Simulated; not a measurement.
## Ti2O3: pressure and energy above lowest point against volume per atom

All results are calculated (development build). Equation of state of a cubic crystal from periodic Kohn-Sham density functional theory without spin; pressure corrected for the finite basis.

Cell of the first row (space group Pn-3m, No. 224):
```
CELL_PARAMETERS angstrom
4.67250 0.00000 0.00000
0.00000 4.67250 0.00000
0.00000 0.00000 4.67250
ATOMIC_POSITIONS crystal
Ti 0.25000 0.25000 0.25000
Ti 0.75000 0.75000 0.25000
Ti 0.75000 0.25000 0.75000
Ti 0.25000 0.75000 0.75000
O 0.50000 0.00000 0.00000
O 0.00000 0.50000 0.00000
O 0.00000 0.00000 0.50000
O 0.50000 0.50000 0.00000
O 0.50000 0.00000 0.50000
O 0.00000 0.50000 0.50000
```

Settings of every row: formula Ti2O3; structure type cubic X2O3; functional PBE; spin treatment none; k mesh 23x23x23; occupation method fermi-dirac; occupation width 0.061225619 eV; wave cutoff 420 eV; datasets soft-1 PAW; density cutoff ratio 4.

Limits: a cubic model structure, not a phase known at ambient conditions.

```csv
row,volume per atom (Å³),pressure (GPa),energy above lowest point (meV/atom)
1,10.201,14.523,27.84
2,10.418,?,?
3,10.635,4.3,2.83
4,10.852,-0.051,0
5,11.069,-3.963,2.76
6,11.286,-7.482,10.56
7,11.503,-10.646,22.87
```

Question: what pressure and energy above lowest point should row 2 give?

Worked fit of pressure. Take u = (V_r/V)^(2/3) − 1 with V_r = 10.96 Å³ an atom, which is twice the finite (Eulerian) strain; such expansions in the strain, on which the Birch-Murnaghan equation of state is built, carry the rest volume and the bulk modulus. The shown rows have u = 0.04901, 0.02027, 0.00662, -0.00658, -0.01935, -0.03172. Least squares give pressure = −2.0489 + 296.342 × u + 819.35 × u² + 680.9 × u³ GPa; a parabola predicts inner rows, each left out in turn, worse (root mean square 0.014 against 0.00098 GPa). The rows lie off it by 0.000, 0.000, 0.000, 0.001, -0.001, 0.000. The pressure vanishes at u = 0.0068, or V = 10.85 Å³ an atom, and there the bulk modulus at fixed shape and fractions is B = −V dP/dV = (2/3)(1 + u) dP/du = 206 GPa. The withheld row has u = 0.03439, so the fit gives −2.0489 + 296.342 × (0.03439) + 819.35 × (0.03439)² + 680.9 × (0.03439)³ = 9.139 GPa.

The calculation gave 9.14 GPa. The fit lies 0.001 GPa (0.004 % of the column's range) below it, one unit of the last digit.

Worked fit of energy above lowest point. Take u = (V_r/V)^(2/3) − 1 with V_r = 10.96 Å³ an atom, which is twice the finite (Eulerian) strain; such expansions in the strain, on which the Birch-Murnaghan equation of state is built, carry the rest volume and the bulk modulus. The shown rows have u = 0.04901, 0.02027, 0.00662, -0.00658, -0.01935, -0.03172. Least squares give energy above lowest point = 0.713 − 210.13 × u + 15470.6 × u² + 2262 × u³ meV/atom; a parabola predicts inner rows, each left out in turn, worse (root mean square 0.044 against 0.0072 meV/atom). All shown rows lie on it to the printed digit. Its lowest point lies at u = 0.0068, or V = 10.85 Å³ an atom, and the curvature there gives the bulk modulus at fixed shape and fractions, B = (4/9)(1 + u)² E″(u)/V = 206 GPa. The withheld row has u = 0.03439, so the fit gives 0.713 − 210.13 × (0.03439) + 15470.6 × (0.03439)² + 2262 × (0.03439)³ = 11.88 meV/atom.

The calculation gave 11.88 meV/atom. The fit meets it to the printed digit.
